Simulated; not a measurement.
## SnH8N2Cl6 — Cl-35 NMR of the central transition

Cell: a structure deposited in the COD whose atoms were relaxed with PBE, the cell held.

```cif
data_SnH8N2Cl6
_symmetry_space_group_name_H-M 'Fm-3m'
_symmetry_Int_Tables_number 225
_cell_length_a 10.0640
_cell_length_b 10.0640
_cell_length_c 10.0640
_cell_angle_alpha 90.000
_cell_angle_beta 90.000
_cell_angle_gamma 90.000
loop_
_atom_site_label
_atom_site_type_symbol
_atom_site_symmetry_multiplicity
_atom_site_Wyckoff_symbol
_atom_site_fract_x
_atom_site_fract_y
_atom_site_fract_z
Sn Sn 4 a 0.0000 0.0000 0.0000
H H 32 f 0.3092 0.3092 0.3092
N N 8 c 0.2500 0.2500 0.2500
Cl Cl 24 e 0.5000 0.2449 0.5000
```

One atom of each set is listed; the run and its k-mesh use a cell of 17 atoms with edges of 7.12, 7.12, 7.12 Å.

Method: Kohn–Sham DFT, r2SCAN, plane waves and PAW, scalar-relativistic, 500 eV cutoff, Γ-centred 5×5×5 k-points, Fermi–Dirac smearing 0.02 eV.

Cl-35 has I = 3/2 and Q = -81.12 mb (Pyykkö 2018); at 18.8 T its Larmor frequency is ν₀ = 78.5 MHz. Only the quadrupole interaction is simulated: positions count from each site's isotropic chemical shift, and shift anisotropy, dipolar and J coupling are left out.

Task: Simulate the second-order pattern (static powder, Gaussian broadening 40 kHz) of site Cl (1 Sn at 2.46 Å).

Result: The calculation gives C_Q = -32.2 MHz and η = 0.00, so ν_Q = 16.1 MHz and the centre of gravity lies at -4214 ppm (-331 kHz).

| offset (kHz) | height |
| --- | --- |
| -1215.7 | 0 |
| -1165.8 | 1 |
| -1115.8 | 66 |
| -1065.8 | 100 |
| -1015.8 | 60 |
| -965.9 | 48 |
| -915.9 | 41 |
| -865.9 | 36 |
| -815.9 | 34 |
| -766.0 | 32 |
| -716.0 | 30 |
| -666.0 | 28 |
| -616.1 | 28 |
| -566.1 | 26 |
| -516.1 | 26 |
| -466.1 | 25 |
| -416.2 | 25 |
| -366.2 | 24 |
| -316.2 | 24 |
| -266.2 | 24 |
| -216.3 | 23 |
| -166.3 | 24 |
| -116.3 | 23 |
| -66.3 | 24 |
| -16.4 | 23 |
| 33.6 | 18 |
| 83.6 | 19 |
| 133.5 | 19 |
| 183.5 | 20 |
| 233.5 | 21 |
| 283.5 | 22 |
| 333.4 | 24 |
| 383.4 | 26 |
| 433.4 | 29 |
| 483.4 | 33 |
| 533.3 | 42 |
| 583.3 | 71 |
| 633.3 | 47 |
| 683.2 | 0 |
| 733.2 | 0 |

An axis of threefold or higher order runs through Cl, so V_zz lies along it and η is zero.

With ν_Q/ν₀ up to 0.21, terms beyond second order are no longer negligible.

The largest force is 0.3 eV/Å, so the atoms aren't at the calculated equilibrium and relaxing them would move these values. Without spin–orbit coupling (the program notes it for Sn) the gradients can shift by some per cent, and by up to a factor of two, as the program warns.

The run took 12 s of wall time (11 s of CPU time) and 1.4 GiB at its peak, on 1 thread of AMD EPYC 9R45 (Zen 5) (x86_64; 90 cores open to the job, memory cap 2.5 GiB, no GPU), a shared host with a load of 0.5 a core.
